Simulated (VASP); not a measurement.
# SrO in VASP: work function with PBEsol

Aim: the work function of SrO with PBEsol.

Program: VASP 6.6.1. These are calculated values, not measurements. Logs are shortened: lines on timing, memory, paths and dates and some standing lists are left out, and cuts for length are marked.

## 1. The structure

The cell holds a slab with vacuum, 12 atoms: a = 3.629 Å, b = 3.629 Å, c = 26.831 Å, α = 90.00°, β = 90.00°, γ = 90.00°.

The cell was built by a generator and needn't be a form met in nature.

## 2. Work function, PBEsol

Input file INCAR:

```
  PREC = Accurate
  ENCUT = 520
  EDIFF = 1E-6
  ISMEAR = 0
  SIGMA = 0.03
  LREAL = False
  LASPH = True
  NELM = 80
  ALGO = Normal
  ISIF = 2
  LWAVE = False
  LCHARG = True
  LDIPOL = True
  IDIPOL = 3
  DIPOL = 0.5 0.5 0.500
  GGA = PS
  LVHAR = True
  LVACPOTAV = True
  KPAR = 4
```

Input file KPOINTS:

```
Automatic mesh
0
Gamma
  7 7 1
```

Input file POSCAR:

```
SrO                                     
1.0
    3.6292397100      0.0000000000      0.0000000000
    0.0000000000      3.6292397100      0.0000000000
    0.0000000000      0.0000000000     26.8313000000
  Sr              O             
     6     6
Direct
     0.0000000000000000    0.0000000000000000    0.2618607164217601
     0.5000000000000000    0.5000000000000000    0.3563625373899398
     0.0000000000000000    0.0000000000000000    0.4520802313624862
     0.5000000000000000    0.5000000000000000    0.5479197686375136
     0.0000000000000000    0.0000000000000000    0.6436374626100601
     0.5000000000000000    0.5000000000000000    0.7381392835782399
     0.5000000000000000    0.5000000000000000    0.2641371963610858
     0.0000000000000000    0.0000000000000000    0.3552961662998819
     0.5000000000000000    0.5000000000000000    0.4526194986940595
     0.0000000000000000    0.0000000000000000    0.5473805013059407
     0.5000000000000000    0.5000000000000000    0.6447038337001182
     1.0000000000000000    0.0000000000000000    0.7358628036389142
```

Potentials or basis: VASP PAW PBE potentials, release 64 (Sr_sv, O).

Launch:

```console
cat potpaw_PBE.64/Sr_sv/POTCAR potpaw_PBE.64/O/POTCAR > POTCAR
mpirun -np 4 vasp_std > vasp.out
```

OUTCAR:

```text
PREC = Accurate
   ENCUT = 520
   EDIFF = 1E-6
   ISMEAR = 0
   LREAL = False
   LASPH = True
   NELM = 80
   ISIF = 2
   GGA = PS

 ion  position               nearest neighbor table
   1  0.000  0.000  0.262-   8 2.51   7 2.57   7 2.57   7 2.57   7 2.57   2 3.61   2 3.61   2 3.61
                             2 3.61   3 5.10
   2  0.500  0.500  0.356-   7 2.47   8 2.57   8 2.57   8 2.57   8 2.57   9 2.58   1 3.61   1 3.61
                             1 3.61   1 3.61   3 3.63   3 3.63   3 3.63   3 3.63
   3  0.000  0.000  0.452-  10 2.56   9 2.57   9 2.57   9 2.57   9 2.57   8 2.60   2 3.63   2 3.63
                             2 3.63   2 3.63   4 3.63   4 3.63   4 3.63   4 3.63   1 5.10
   4  0.500  0.500  0.548-   9 2.56  10 2.57  10 2.57  10 2.57  10 2.57  11 2.60   5 3.63   5 3.63
                             5 3.63   5 3.63   3 3.63   3 3.63   3 3.63   3 3.63   6 5.10
   5  0.000  0.000  0.644-  12 2.47  11 2.57  11 2.57  11 2.57  11 2.57  10 2.58   6 3.61   6 3.61
                             6 3.61   6 3.61   4 3.63   4 3.63   4 3.63   4 3.63
   6  0.500  0.500  0.738-  11 2.51  12 2.57  12 2.57  12 2.57  12 2.57   5 3.61   5 3.61   5 3.61
                             5 3.61   4 5.10
   7  0.500  0.500  0.264-   2 2.47   1 2.57   1 2.57   1 2.57   1 2.57
   8  0.000  0.000  0.355-   1 2.51   2 2.57   2 2.57   2 2.57   2 2.57   3 2.60
   9  0.500  0.500  0.453-   4 2.56   3 2.57   3 2.57   3 2.57   3 2.57   2 2.58
  10  0.000  0.000  0.547-   3 2.56   4 2.57   4 2.57   4 2.57   4 2.57   5 2.58
  11  0.500  0.500  0.645-   6 2.51   5 2.57   5 2.57   5 2.57   5 2.57   4 2.60
  12  0.000  0.000  0.736-   5 2.47   6 2.57   6 2.57   6 2.57   6 2.57

  LATTYP: Found a simple tetragonal cell.
 ALAT       =     3.6292397100
 C/A-ratio  =     7.3930911552

  Lattice vectors:

 A1 = (   3.6292397100,   0.0000000000,   0.0000000000)
 A2 = (   0.0000000000,   3.6292397100,   0.0000000000)
 A3 = (   0.0000000000,   0.0000000000,  26.8313000000)

Analysis of symmetry for initial positions (statically):
=====================================================================
 Subroutine PRICEL returns:
 Original cell was already a primitive cell.

 Routine SETGRP: Setting up the symmetry group for a
 simple tetragonal supercell.

 Subroutine GETGRP returns: Found 16 space group operations
 (whereof  8 operations were pure point group operations)
 out of a pool of 16 trial point group operations.

The static configuration has the point symmetry C_4v.
 The point group associated with its full space group is D_4h.

Analysis of symmetry for dynamics (positions and initial velocities):
=====================================================================
 Subroutine PRICEL returns:
 Original cell was already a primitive cell.

 Routine SETGRP: Setting up the symmetry group for a
 simple tetragonal supercell.

 Subroutine GETGRP returns: Found 16 space group operations
 (whereof  8 operations were pure point group operations)
 out of a pool of 16 trial point group operations.

The dynamic configuration has the point symmetry C_4v.
 The point group associated with its full space group is D_4h.

 Subroutine INISYM returns: Found 16 space group operations
 (whereof  8 operations are pure point group operations),
 and found     1 'primitive' translations

----------------------------------------------------------------------------------------

                                     Primitive cell

  volume of cell :     353.4053

  direct lattice vectors                    reciprocal lattice vectors
     3.629239710  0.000000000  0.000000000     0.275539804  0.000000000  0.000000000
     0.000000000  3.629239710  0.000000000     0.000000000  0.275539804  0.000000000
     0.000000000  0.000000000 26.831300000     0.000000000  0.000000000  0.037269905

  length of vectors
     3.629239710  3.629239710 26.831300000     0.275539804  0.275539804  0.037269905

  position of ions in fractional coordinates (direct lattice)
     0.000000000  0.000000000  0.261860716
     0.500000000  0.500000000  0.356362537
     0.000000000  0.000000000  0.452080231
     0.500000000  0.500000000  0.547919769
     0.000000000  0.000000000  0.643637463
     0.500000000  0.500000000  0.738139284
     0.500000000  0.500000000  0.264137196
     0.000000000  0.000000000  0.355296166
     0.500000000  0.500000000  0.452619499
     0.000000000  0.000000000  0.547380501
     0.500000000  0.500000000  0.644703834
     0.000000000  0.000000000  0.735862804

  ion indices of the primitive-cell ions
   primitive index   ion index
                 1           1
                 2           2
                 3           3
                 4           4
                 5           5
                 6           6
                 7           7
                 8           8
                 9           9
                10          10
                11          11
                12          12

----------------------------------------------------------------------------------------

 KPOINTS: Automatic mesh

Automatic generation of k-mesh.
 Grid dimensions read from file:
 generate k-points for:    7    7    1

 Generating k-lattice:

  Cartesian coordinates                     Fractional coordinates (reciprocal lattice)
     0.039362829  0.000000000  0.000000000     0.142857143  0.000000000  0.000000000
     0.000000000  0.039362829  0.000000000     0.000000000  0.142857143  0.000000000
     0.000000000  0.000000000  0.037269905     0.000000000  0.000000000  1.000000000

  Length of vectors
     0.039362829  0.039362829  0.037269905

  Shift w.r.t. Gamma in fractional coordinates (k-lattice)
     0.000000000  0.000000000  0.000000000

 Subroutine IBZKPT returns following result:
 ===========================================

 Found     10 irreducible k-points:

 Following reciprocal coordinates:
            Coordinates               Weight
  0.000000  0.000000  0.000000      1.000000
  0.142857  0.000000  0.000000      4.000000
  0.285714  0.000000  0.000000      4.000000
  0.428571  0.000000  0.000000      4.000000
  0.142857  0.142857  0.000000      4.000000
  0.285714  0.142857  0.000000      8.000000
  0.428571  0.142857  0.000000      8.000000
  0.285714  0.285714  0.000000      4.000000
  0.428571  0.285714  0.000000      8.000000
  0.428571  0.428571  0.000000      4.000000
   k-points           NKPTS =     10   k-points in BZ     NKDIM =     10   number of bands    NBANDS=     57
   number of dos      NEDOS =    301   number of ions     NIONS =     12
   total plane-waves  NPLWV = 156800
   dimension x,y,z NGX =    28 NGY =   28 NGZ =  200
   dimension x,y,z NGXF=    56 NGYF=   56 NGZF=  400
   ions per type =               6   6
   NGX,Y,Z   is equivalent  to a cutoff of  12.83, 12.83, 12.39 a.u.
   NGXF,Y,Z  is equivalent  to a cutoff of  25.65, 25.65, 24.78 a.u.
 SYSTEM =  unknown system
   PREC   = accura    normal or accurate (medium, high low for compatibility)
   ISTART =      0    job   : 0-new  1-cont  2-samecut
   ICHARG =      2    charge: 1-file 2-atom 10-const
   ISPIN  =      1    spin polarized calculation?
   LNONCOLLINEAR =      F non collinear calculations
   LSORBIT =      F    spin-orbit coupling
   LASPH  =      T    aspherical Exc in radial PAW
   ENCUT  =  520.0 eV  38.22 Ry    6.18 a.u.   6.75  6.75 49.89*2*pi/ulx,y,z
   NELM   =     80;   NELMIN=  2; NELMDL= -5     # of ELM steps
   EDIFF  = 0.1E-05   stopping-criterion for ELM
   LREAL  =      F    real-space projection
   EDIFFG = 0.1E-04   stopping-criterion for IOM
   NSW    =      0    number of steps for IOM
   IBRION =     -1    ionic relax: 0-MD 1-quasi-New 2-CG
   NFREE  =      0    steps in history (QN), initial steepest desc. (CG)
   ISIF   =      2    stress and relaxation
   ISYM   =      2    0-nonsym 1-usesym 2-fastsym
   POTIM  = 0.5000    time-step for ionic-motion
   TEBEG  =    0.0;   TEEND  =   0.0 temperature during run
   PSTRESS=    0.0 pullay stress
   NELECT =      96.0000    total number of electrons
   NUPDOWN=      -1.0000    fix difference up-down
   EMIN   =  10.00;   EMAX   =-10.00  energy-range for DOS
   EFERMI =   0.00;   METHOD = LEGACY
   ISMEAR =     0;   SIGMA  =   0.03  broadening in eV -4-tet -1-fermi 0-gaus
   EFERMI_NEDOS =   21; number of points for ismear=-14 and -15
   IALGO  =     38    algorithm
   IMIX   =      4    mixing-type and parameters
     AMIX     =   0.40;   BMIX     =  1.00
     AMIX_MAG =   1.60;   BMIX_MAG =  1.00
  volume/ion in A,a.u.               =      29.45       198.74
  Fermi-wavevector in a.u.,A,eV,Ry     =   1.060248  2.003579 15.294668  1.124126
  Thomas-Fermi vector in A             =   2.195623
   LORBIT       =      0    0 simple, 1 ext, 2 COOP (PROOUT), +10 PAW based schemes
   GGA     = PS    functional components
   LHFCALC =     F    Hartree Fock is set to
   AEXX    =    0.0000 exact exchange contribution
   IVDW    =     0    specifies the selected vdW correction
   LEPSILON=     F    determine dielectric tensor
   LRPA    =     F    only Hartree local field effects (RPA)
 non-spin polarized calculation
 Gauss-broadening in eV      SIGMA  =   0.03
  energy-cutoff  :      520.00
  volume of cell :      353.41
 maximum number of plane-waves:      9579
 NGX is ok and might be reduce to    28
   NGX = 13   NGY = 13   NGZ = 99

 dipolmoment           0.000000      0.000000     -0.000000 electrons x Angstroem

 number of electron      96.0000016 magnetization

 dipolmoment           0.000000      0.000000      0.000000 electrons x Angstroem

 Free energy of the ion-electron system (eV)
  ---------------------------------------------------
  ext. energy  EPLUGINS =         0.00000000
  ---------------------------------------------------
  free energy    TOTEN  =       -74.89724329 eV

  energy without entropy =      -74.89724329  energy(sigma->0) =      -74.89724329

 E-fermi :  -0.3326     XC(G=0):  -6.3813

 val. band max:       -0.5762793151   @ k =   0.0000   0.0000   0.0000
 cond. band min:       2.0247315026   @ k =   0.0000   0.0000   0.0000
 fundamental gap:      2.6010108177
 Fermi energy:        -0.3325750964

 k-point     1 :       0.0000    0.0000    0.0000
  band No.  band energies     occupation
      1     -33.2757      2.00000
      2     -33.2757      2.00000
      3     -32.9900      2.00000
      4     -32.9023      2.00000
      5     -32.7418      2.00000
      6     -32.7368      2.00000
[... 49 lines left out ...]
     56       3.9050      0.00000
     57       4.0363      0.00000

 k-point     2 :       0.1429    0.0000    0.0000
  band No.  band energies     occupation
      1     -33.2659      2.00000
      2     -33.2659      2.00000
      3     -32.9747      2.00000
      4     -32.8947      2.00000
      5     -32.7346      2.00000
      6     -32.7308      2.00000
[... 49 lines left out ...]
     56       4.3428      0.00000
     57       4.4831      0.00000
[... 418 lines left out ...]
     56       5.4248      0.00000
     57       5.7192      0.00000

 k-point    10 :       0.4286    0.4286    0.0000
  band No.  band energies     occupation
      1     -33.1860      2.00000
      2     -33.1860      2.00000
      3     -32.8471      2.00000
      4     -32.8424      2.00000
      5     -32.6647      2.00000
      6     -32.6647      2.00000
[... 49 lines left out ...]
     56       5.4866      0.00000
     57       5.8743      0.00000

------------------------ aborting loop because EDIFF is reached ----------------------------------------

  FORCE on cell =-STRESS in cart. coord.  units (eV):
  Direction    XX          YY          ZZ          XY          YZ          ZX
  --------------------------------------------------------------------------------------
  -------------------------------------------------------------------------------------
  Total       -2.6236703     -2.6236703     -0.1656625      0.0000000      0.0000000     -0.0000000
  in kB      -11.8945174    -11.8945174     -0.7510378      0.0000000      0.0000000     -0.0000000
  external PRESSURE =      -8.1800242 kB  Pullay stress =       0.0000000 kB

 VOLUME and BASIS-vectors are now :
 -----------------------------------------------------------------------------
  energy-cutoff  :      520.00
  volume of cell :      353.41
      direct lattice vectors                 reciprocal lattice vectors
     3.629239710  0.000000000  0.000000000     0.275539804  0.000000000  0.000000000
     0.000000000  3.629239710  0.000000000     0.000000000  0.275539804  0.000000000
     0.000000000  0.000000000 26.831300000     0.000000000  0.000000000  0.037269905

 POSITION                                       TOTAL-FORCE (eV/Angst)
 -----------------------------------------------------------------------------------
      0.00000      0.00000      7.02606         0.000000      0.000000      0.005197
      1.81462      1.81462      9.56167         0.000000     -0.000000      0.003223
      0.00000      0.00000     12.12990         0.000000     -0.000000      0.005754
      1.81462      1.81462     14.70140         0.000000     -0.000000     -0.005754
      0.00000      0.00000     17.26963         0.000000      0.000000     -0.003223
      1.81462      1.81462     19.80524         0.000000     -0.000000     -0.005197
      1.81462      1.81462      7.08714         0.000000     -0.000000     -0.002736
      0.00000      0.00000      9.53306         0.000000     -0.000000     -0.006514
      1.81462      1.81462     12.14437         0.000000      0.000000     -0.002468
      0.00000      0.00000     14.68693         0.000000     -0.000000      0.002468
      1.81462      1.81462     17.29824         0.000000      0.000000      0.006514
      0.00000      0.00000     19.74416         0.000000      0.000000      0.002736
 -----------------------------------------------------------------------------------
    total drift:                                0.000000      0.000000      0.000000

  FREE ENERGIE OF THE ION-ELECTRON SYSTEM (eV)
  ---------------------------------------------------
  free  energy   TOTEN  =       -74.8972432863 eV

  energy  without entropy=      -74.8972432863  energy(sigma->0) =      -74.89724329

 vacuum level on the upper side and lower side of the slab         3.059         3.059
```

Wall time 3 min (4 MPI ranks of Intel Xeon Platinum 8488C (Sapphire Rapids), shared host); peak memory 0.48 GiB.

What came out:

```yaml
Free_energy: -74.8972 eV
Largest_force: 0.007 eV/Å
Band_gap_on_the_k_mesh: 2.60 eV, direct
Ionisation_potential_of_the_upper_face: 3.64 eV
```

Forces in eV/Å, atoms in the order of the input:
```
Sr   0.000  0.000  0.005
Sr   0.000  0.000  0.003
Sr   0.000  0.000  0.006
Sr   0.000  0.000 -0.006
Sr   0.000  0.000 -0.003
Sr   0.000  0.000 -0.005
O    0.000  0.000 -0.003
O    0.000  0.000 -0.007
O    0.000  0.000 -0.002
O    0.000  0.000  0.002
O    0.000  0.000  0.007
O    0.000  0.000  0.003
```

Caveat: the PAW data sets were made with another functional, which shifts forces and pressure a little.
